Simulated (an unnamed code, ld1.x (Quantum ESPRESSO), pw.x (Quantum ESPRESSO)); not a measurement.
## thorium: does the ultrasoft potential hold in the solid?

* Element: Th
* Generator: ld1.x (Quantum ESPRESSO) 7.5
* Type: ultrasoft
* Functional: PBE
* Relativity: scalar-relativistic
* Frozen core: [Xe] 4f14 5d10
* Valence charge: 12
* Reference configuration: 5f0 6s2 6p6 6d2 7s1 7p0 (charge +1)
* Partial waves: 6s (bound): rcut 2.20, rcutus 2.80 bohr; 7s (bound): rcut 2.20, rcutus 2.80 bohr; 6p (bound): rcut 2.75, rcutus 3.75 bohr; 7p (bound, empty): rcut 2.75, rcutus 3.75 bohr; 6d (bound): rcut 4.20, rcutus 4.80 bohr; 6d channel at 1.35 Ry: rcut 4.20, rcutus 4.80 bohr; 5f (bound, empty): rcut 1.35, rcutus 1.85 bohr; 5f channel at -0.15 Ry: rcut 1.35, rcutus 1.85 bohr
* Local potential: all-electron potential smoothed inside 3.45 bohr (lloc = -1)
* Core correction: Bessel-smoothed model core, default radius (core density twice the valence density)
* Augmentation charge: PSQ, inside the norm-conserving radii

Atomic tests: cutoffs needed: 10 Ry and 15 Ry (the cutoffs (Ry, on a coarse ladder) from which the occupation-weighted sum of valence levels, in a spherical-Bessel basis at the reference potential, stays within 10 and 1 mRy of its value at 400 Ry) The cutoffs count occupied waves only; the empty 5f level needs 35 Ry at the loose tolerance.; ghost test: no extra level below or beside the all-electron valence levels (s, p, d, f tested) (spherical-Bessel basis up to 400 Ry, 20 bohr box); configuration tests: test run stopped at test 2 of 7 (negative rho).

Crystal test: bcc Th in pw.x 7.5, no spin, 12³ k-points, Fermi–Dirac smearing 0.01 Ry, cutoffs 40/560 Ry. The reference is all-electron LAPW (unnamed code) with the same functional, mesh and smearing; V0 and B0 come from Birch–Murnaghan fits to the pressures at five volumes. Errors are pseudo minus all-electron; Δ is the rms difference of the E(V) curves that follow from these fits, minima aligned, over ±6 % about the mean V0. Mesh and smearing are coarse, so the numbers serve the comparison and aren't converged zero-temperature values; the lattice is a test structure that the element need not adopt.

```json
{"V (Å³/atom)": "31.235", "P all-electron (GPa)": "2.92", "P pseudo (GPa)": "5.79"}
{"V (Å³/atom)": "32.057", "P all-electron (GPa)": "1.19", "P pseudo (GPa)": "3.83"}
{"V (Å³/atom)": "32.879", "P all-electron (GPa)": "-0.33", "P pseudo (GPa)": "2.06"}
{"V (Å³/atom)": "33.701", "P all-electron (GPa)": "-1.69", "P pseudo (GPa)": "0.51"}
{"V (Å³/atom)": "34.523", "P all-electron (GPa)": "-2.89", "P pseudo (GPa)": "-0.89"}
```

All-electron: a0 = 4.029 Å (V0 = 32.69 Å³/atom), B0 = 58.8 GPa.

Pseudopotential: mean pressure error (GPa): +2.42; a0 (Å): 4.081; a0 error (%): +1.31; B0 error (%): -0.4; Δ (meV/atom): 16.7. The largest radius (4.80 bohr) exceeds half the bond length (3.30 bohr), so the spheres overlap, which is one possible source of error among others. This is a poor potential for the solid. Atomic configuration tests: test run stopped at test 2 of 7 (negative rho). The logarithmic derivative shows an extra or strongly shifted pseudo pole above the reference energy (p near 0.41 Ry).

**Question.** At the middle volume, how do free energy and pressure move when the wave cutoff is lowered (ecutrho held at 560 Ry)?

**Answer.**

```tsv
cutoff (Ry)	shift of F (meV/atom)	shift of P (GPa)
18	+502.2	+2.04
24	+255.3	-1.85
32	+28.2	-0.98
```

The run at the middle volume (72 k-points, 15 iterations) took about 30 s on one core of a shared host (AMD EPYC 9R45 96-Core Processor, 96 threads, 376 GiB, load 37).
